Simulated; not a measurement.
Which of these structures of TiI2 lies lowest?

Level of theory: DFT, PBE, all-electron LAPW, scalar-relativistic.

Each cell is taken as listed (from a database or a relaxation; residual pressures are under 0.6 GPa and forces under 0.08 eV/Å), on meshes of about 0.2 Å⁻¹ spacing; energies are extrapolated to zero smearing, with no zero-point or thermal terms. Other structures, the observed one among them, may be missing from this set and lie lower. No run is spin-polarised.

Spin–orbit coupling is left out, though it moves levels of the heavy atoms by tenths of an eV or more.

Question: Order the structures by energy per atom, lowest first, and give the differences.
A.
```
Ti I
1.0
     0.00000    3.55781    3.55781
     3.55781    0.00000    3.55781
     3.55781    3.55781    0.00000
Ti I
1 2
Direct
  0.00000 0.00000 0.00000
  0.25000 0.25000 0.25000
  0.75000 0.75000 0.75000
```
(fluorite type, relaxed by us; 10×10×10 mesh on the primitive cell, smearing 0.03 eV, P = 0.0 GPa)
B.
```cif
data_structure
_symmetry_space_group_name_H-M 'P-3m1'
_symmetry_Int_Tables_number 164
_cell_length_a 3.8529
_cell_length_b 3.8529
_cell_length_c 7.8257
_cell_angle_alpha 90.000
_cell_angle_beta 90.000
_cell_angle_gamma 120.000
_cell_volume 100.61
loop_
_atom_site_label
_atom_site_type_symbol
_atom_site_symmetry_multiplicity
_atom_site_Wyckoff_symbol
_atom_site_fract_x
_atom_site_fract_y
_atom_site_fract_z
_atom_site_occupancy
Ti1 Ti 1 a 0.00000 0.00000 0.00000 1
I1 I 2 d 0.33333 0.66667 0.22501 1
```
(CdI2 type, relaxed by us; 12×12×7 mesh on the primitive cell, smearing 0.05 eV, P = 0.0 GPa)

Answer: B (0 meV/atom), A (526 meV/atom).

Timing: of two timed runs behind this (inputs of 3 atoms), the shorter needed 61 s of wall time and the longer 1.7 min, on one thread of Arm Neoverse V2 (where recorded). Some hosts were shared, so the times are rough. The program was a development build.
